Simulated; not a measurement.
All numbers below come from DFT PBE, scalar-relativistic, plane waves, PAW. Settings: cutoff 420 eV, Γ-centred meshes spaced at most about 0.3 Å⁻¹, and about 0.25 Å⁻¹ or finer for metals (2π included), Gaussian smearing. No spin polarisation.

Temperature and zero-point effects are left out.

Two forms of Nb2Br were relaxed alike.

A.

```cif
data_structure
_symmetry_space_group_name_H-M 'R-3m:H'
_symmetry_Int_Tables_number 166
_cell_length_a 3.3065
_cell_length_b 3.3065
_cell_length_c 19.2717
_cell_angle_alpha 90.000
_cell_angle_beta 90.000
_cell_angle_gamma 120.000
_cell_volume 182.47
loop_
_atom_site_label
_atom_site_type_symbol
_atom_site_symmetry_multiplicity
_atom_site_Wyckoff_symbol
_atom_site_fract_x
_atom_site_fract_y
_atom_site_fract_z
_atom_site_occupancy
Nb1 Nb 6 c 0.00000 0.00000 0.78420 1
Br1 Br 3 a 0.00000 0.00000 0.00000 1
```

B.

```cif
data_structure
_symmetry_space_group_name_H-M 'I4_1/amd:1'
_symmetry_Int_Tables_number 141
_cell_length_a 5.2349
_cell_length_b 5.2349
_cell_length_c 8.6961
_cell_angle_alpha 90.000
_cell_angle_beta 90.000
_cell_angle_gamma 90.000
_cell_volume 238.31
loop_
_atom_site_label
_atom_site_type_symbol
_atom_site_symmetry_multiplicity
_atom_site_Wyckoff_symbol
_atom_site_fract_x
_atom_site_fract_y
_atom_site_fract_z
_atom_site_occupancy
Nb1 Nb 8 e 0.00000 0.50000 0.09465 1
Br1 Br 4 b 0.50000 0.00000 0.25000 1
```

Problem. Which is lower in energy, and by how much?

Solution. A is lower, by 280 meV/atom. A has space group R-3m (No. 166), 20.3 Å³/atom and no gap on its mesh; B has space group I4_1/amd (No. 141), 19.9 Å³/atom and no gap. Counting Br atoms around Nb (those within 1.25 times the shortest such distance or 1.15 times the sum of covalent radii; a plus sign parts nearer from farther groups), A has Nb 3 and B has Nb 2+1. Even the lower one lies +0.13 eV/atom against the reference forms of the elements (uncorrected), so neither is stable at this level. In A, Nb is surrounded by 3 Nb at 2.69 Å, 3 Br at 2.96 Å and 6 Nb at 3.31 Å; Br has 6 Nb at 2.96 Å and 6 Br at 3.31 Å. In B, around Nb lie 3 Nb at 2.67–2.70 Å, 2 Br at 2.74 Å, 1 Br at 3.00 Å and 4 Nb at 3.40 Å; Br has 4 Nb at 2.74 Å, 2 Nb at 3.00 Å and 4 Br at 3.40 Å. Both come from invented guesses. The lowest form computed isn't among them: it has space group R3m (No. 160), 20.3 Å³/atom and lies 17 meV/atom below the best shown.

In R-3m an odd number of electrons in the primitive cell allows no gap without spin; a larger cell or a magnetic state could open one. A magnetic state wasn't ruled out in cells without spin, among them R-3m. Cells relaxed within their symmetry can be saddle points. Some types were kept out of the candidates beforehand, so the set may lack a known form.
